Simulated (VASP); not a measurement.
# Settings for GaN: band structure

GaN, P6_3mc (no. 186), 4 atoms in the cell. TB-mBJ; PAW potentials Ga_d, N (PBE set). VASP 6.6.1.

Wanted: band energies at the path's corners within 0.02 eV; smallest gap over path and mesh within 0.01 eV.

What the run is for: bands; Route: KPOINTS_OPT.

Caution: the series after EDIFF ran at its loose choice, so their scatter is partly unfinished convergence.

Band energies at the path's corners: the two highest filled and two next bands alone, counted from the valence top.

POSCAR:
```
GaN
1.0
    3.1800000000      0.0000000000      0.0000000000
   -1.5900000000      2.7539607840      0.0000000000
    0.0000000000      0.0000000000      5.1660000000
Ga N
2 2
Direct
    0.6666666667      0.3333333333      0.5000000000
    0.3333333333      0.6666666667      0.0000000000
    0.6666666667      0.3333333333      0.8750000000
    0.3333333333      0.6666666667      0.3750000000
```

The series start from Plane-wave cutoff (eV): 460; k-point mesh: 7 × 7 × 4; Electronic threshold (eV): 1e-6; Precision mode (PREC): Accurate; Bands in all (NBANDS): 32; Aspherical gradient terms in the spheres (LASPH): yes. Each series keeps the choices made before it, and each single choice may use up half of a tolerance. Times cover all steps of a run.

## Plane-wave cutoff (eV)

| Plane-wave cutoff (eV) | Band energies at the path's corners, largest deviation (eV) | Smallest gap over path and mesh (eV) | Time (s) |
|---|---|---|---|
| 320 | 0.046 | 3.109 | 58 |
| 400 | 0.019 | 3.151 | 77 |
| 460 | 0.012 | 3.153 | 76 |
| 520 | 0.006 | 3.150 | 85 |
| 640 (reference) | 0.000 | 3.146 | 163 |

Chosen: 520, the loosest value from which every tighter one stays within half of the tolerance.

## k-point mesh

| k-point mesh | Band energies at the path's corners, largest deviation (eV) | Smallest gap over path and mesh (eV) |
|---|---|---|
| 3 × 3 × 2 | 0.060 | 3.188 |
| 4 × 4 × 2 | 0.015 | 3.160 |
| 4 × 4 × 3 | 0.014 | 3.159 |
| 5 × 5 × 3 | 0.004 | 3.153 |
| 7 × 7 × 4 | 0.000 | 3.150 |
| 8 × 8 × 5 | 0.000 | 3.150 |
| 10 × 10 × 6 (reference) | 0.000 | 3.150 |

Chosen: 5 × 5 × 3.

## Electronic threshold (eV)

| Electronic threshold (eV) | Band energies at the path's corners, largest deviation (eV) | Smallest gap over path and mesh (eV) | Time (s) |
|---|---|---|---|
| 0.001 | 0.001 | 3.152 | 51 |
| 0.0001 | 0.000 | 3.152 | 55 |
| 1e-5 | 0.000 | 3.153 | 55 |
| 1e-6 | 0.000 | 3.153 | 59 |
| 1e-7 (reference) | 0.000 | 3.153 | 64 |

Chosen: 0.001.

## Precision mode (PREC)

| Precision mode (PREC) | Band energies at the path's corners, largest deviation (eV) | Smallest gap over path and mesh (eV) | Time (s) |
|---|---|---|---|
| SingleN | 0.186 | 3.277 | 30 |
| Normal | 0.010 | 3.158 | 34 |
| Accurate (reference) | 0.000 | 3.152 | 51 |

Chosen: Accurate; the one before it in the list is off by more than half of the tolerance.

## Bands in all (NBANDS)

| Bands in all (NBANDS) | Band energies at the path's corners, largest deviation (eV) | Smallest gap over path and mesh (eV) | Time (s) |
|---|---|---|---|
| 20 | 0.063 | 3.166 | 25 |
| 21 | 0.004 | 3.151 | 30 |
| 22 | 0.002 | 3.153 | 39 |
| 24 | 0.003 | 3.154 | 32 |
| 32 | 0.002 | 3.152 | 51 |
| 42 (reference) | 0.000 | 3.153 | 41 |

Chosen: 21.

All of these runs have EDIFF = 0.001, as chosen above, so part of the differences may be unfinished self-consistency or another electronic state.

## Aspherical gradient terms in the spheres (LASPH)

| Aspherical gradient terms in the spheres (LASPH) | Band energies at the path's corners, largest deviation (eV) | Smallest gap over path and mesh (eV) | Time (s) |
|---|---|---|---|
| no | 0.036 | 3.166 | 26 |
| yes (reference) | 0.000 | 3.151 | 30 |

Chosen: yes; the one before it in the list is off by more than half of the tolerance.

## All choices together

| Input | Band energies at the path's corners, largest deviation (eV) | Smallest gap over path and mesh (eV) |
|---|---|---|
| the program's defaults (naive) | 0.041 | 3.170 |
| chosen settings | 0.009 | 3.151 |
| reference settings throughout | 0.000 | 3.145 |

The tolerance is met.

## The input

INCAR.step1:
```
ISMEAR   = 0              # smearing method
SIGMA    = 0.03           # smearing width, eV
LWAVE    = T              # write WAVECAR
LCHARG   = F              # write CHGCAR
NBANDS   = 21             # bands
PREC     = Accurate       # precision mode
LASPH    = T              # aspherical terms in the spheres
LREAL    = F              # projectors in reciprocal space
ALGO     = Normal         # electronic algorithm
EDIFF    = 0.001          # SCF threshold, eV
NELM     = 120            # most SCF steps
GGA_COMPAT= F            
ENCUT    = 520            # plane-wave cutoff, eV
EFERMI   = MIDGAP       
GGA      = PE             # functional
KPAR     = 2             
```

INCAR.step2, as INCAR.step1 but for:
```
- LWAVE = T
- GGA = PE
+ METAGGA = MBJ
+ LWAVE = F
+ LMIXTAU = T
+ ISTART = 1
```

KPOINTS:
```
Automatic mesh
0
Gamma
  5 5 3
  0 0 0
```

KPOINTS_OPT:
```
path GMKGALHA,LM,KH
5
line-mode
reciprocal
 0.0000000000  0.0000000000  0.0000000000  G
 0.5000000000  0.0000000000  0.0000000000  M

 0.5000000000  0.0000000000  0.0000000000  M
 0.3333333333  0.3333333333  0.0000000000  K

 0.3333333333  0.3333333333  0.0000000000  K
 0.0000000000  0.0000000000  0.0000000000  G

 0.0000000000  0.0000000000  0.0000000000  G
 0.0000000000  0.0000000000  0.5000000000  A

 0.0000000000  0.0000000000  0.5000000000  A
 0.5000000000  0.0000000000  0.5000000000  L

 0.5000000000  0.0000000000  0.5000000000  L
 0.3333333333  0.3333333333  0.5000000000  H

 0.3333333333  0.3333333333  0.5000000000  H
 0.0000000000  0.0000000000  0.5000000000  A

 0.5000000000  0.0000000000  0.5000000000  L
 0.5000000000  0.0000000000  0.0000000000  M

 0.3333333333  0.3333333333  0.0000000000  K
 0.3333333333  0.3333333333  0.5000000000  H
```

Commands (each step's output is kept before the next begins):
```
cat potpaw_PBE.64/Ga_d/POTCAR potpaw_PBE.64/N/POTCAR > POTCAR
cp INCAR.step1 INCAR
mpirun -np 2 vasp_std > vasp.out
cp INCAR.step2 INCAR
mpirun -np 2 vasp_std > vasp.out
```

Limits: 5 points a segment give these numbers, but are too few to draw the bands.

The chosen input took VASP 6.6.1 30 s on 2 cores (Intel Xeon Platinum 8259CL @ 2.50GHz (Skylake/Cascade Lake)), a shared host.

## An input that fails: damping step far too long

The electronic loop stops at its limit of 77 steps.

Changes against the starting input:
```
- ALGO = Normal
- NELM = 120
+ ALGO = Damped
+ NELM = 77
+ TIME = 4.0
```
